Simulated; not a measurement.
## SrIr2 (MgCu2-type structure)

Method: PBE, scalar-relativistic; no spin polarisation; PAW, 420 eV, Γ-centred 6×6×6 mesh, 0.05 eV Gaussian smearing; PAW files: the program's generated set soft_2.

```
Sr Ir
1.0
     0.00000    3.87214    3.87214
     3.87214    0.00000    3.87214
     3.87214    3.87214    0.00000
Sr Ir
2 4
Direct
  0.75000 0.75000 0.75000
  0.50000 0.50000 0.50000
  0.12500 0.12500 0.12500
  0.62500 0.12500 0.12500
  0.12500 0.62500 0.12500
  0.12500 0.12500 0.62500
```

The compound is reported in the structure type of the start.

Task: Which orbitals carry the states at the Fermi level, and how many states are there?

Result: Within 0.1 eV of it: Ir 5d 97 % (shares among the projected shells). The density of states at the Fermi level is about 6.7 states/eV per cell, averaged over 0.3 eV.

Density of states (tetrahedra, averaged over 0.4 eV; states/eV per cell of 6 atoms; energy in eV from the Fermi level; projections on Löwdin-orthogonalised atomic orbitals, summed over sites):

```tsv
E	total	Ir 5d	Ir 6s	Sr 5s	Sr 4p	Ir 5p
-7.65	0.3	0.1	0.1	0.0	0.0	0.0
-7.25	0.5	0.2	0.3	0.1	0.0	0.0
-6.85	0.9	0.3	0.5	0.1	0.0	0.0
-6.45	1.5	0.6	0.8	0.1	0.0	0.0
-6.05	1.2	0.5	0.7	0.0	0.0	0.0
-5.65	0.6	0.2	0.3	0.0	0.0	0.0
-5.25	0.6	0.2	0.3	0.0	0.0	0.0
-4.85	4.1	2.6	1.3	0.1	0.0	0.0
-4.45	4.3	3.2	0.8	0.2	0.0	0.0
-4.05	5.6	4.5	0.6	0.3	0.0	0.0
-3.65	7.4	5.9	0.8	0.4	0.1	0.0
-3.25	9.6	8.5	0.5	0.4	0.1	0.0
-2.85	9.7	8.4	0.6	0.2	0.1	0.0
-2.45	7.3	6.3	0.5	0.1	0.1	0.0
-2.05	8.9	7.1	0.9	0.3	0.1	0.0
-1.65	7.6	6.4	0.5	0.2	0.0	0.0
-1.25	7.2	5.8	0.7	0.2	0.0	0.0
-0.85	6.9	5.9	0.5	0.1	0.0	0.0
-0.45	11.9	10.9	0.3	0.1	0.0	0.0
-0.05	6.5	6.0	0.2	0.0	0.0	0.0
0.35	2.8	2.4	0.1	0.0	0.0	0.0
0.75	2.3	1.8	0.1	0.0	0.0	0.0
1.15	4.5	2.4	0.4	0.7	0.0	0.0
1.55	2.7	1.3	0.2	0.5	0.0	0.0
1.95	2.0	0.6	0.1	0.6	0.0	0.0
2.35	3.1	0.7	0.2	0.9	0.0	0.0
2.75	1.3	0.5	0.0	0.1	0.0	0.0
3.15	2.1	0.7	0.1	0.0	0.0	0.0
3.55	4.8	1.2	0.5	0.1	0.0	0.0
3.95	8.2	1.5	1.0	0.2	0.0	0.0
4.35	6.3	0.8	0.5	0.0	0.0	0.0
4.75	1.4	0.1	0.0	0.0	0.0	0.0
5.15	1.2	0.1	0.0	0.1	0.0	0.0
5.55	2.5	0.2	0.0	0.2	0.0	0.0
5.95	1.8	0.1	0.0	0.1	0.0	0.0
```

Scalar-relativistic only: spin–orbit splittings of the heavy atoms' levels are missing.

Time and hardware: the PBE single point behind this (6 atoms in its input) took 11 s of wall time on 4 threads of Intel Xeon 6975P-C (Granite Rapids), with a peak memory of 0.74 GiB. Command: `dft run input.yaml --threads 4 --pin off --max-ram 7168MiB --backend cpu --events-out ev --progress --plain --runs-dir out`. The host was shared, so the time is rough. The program was a development build.
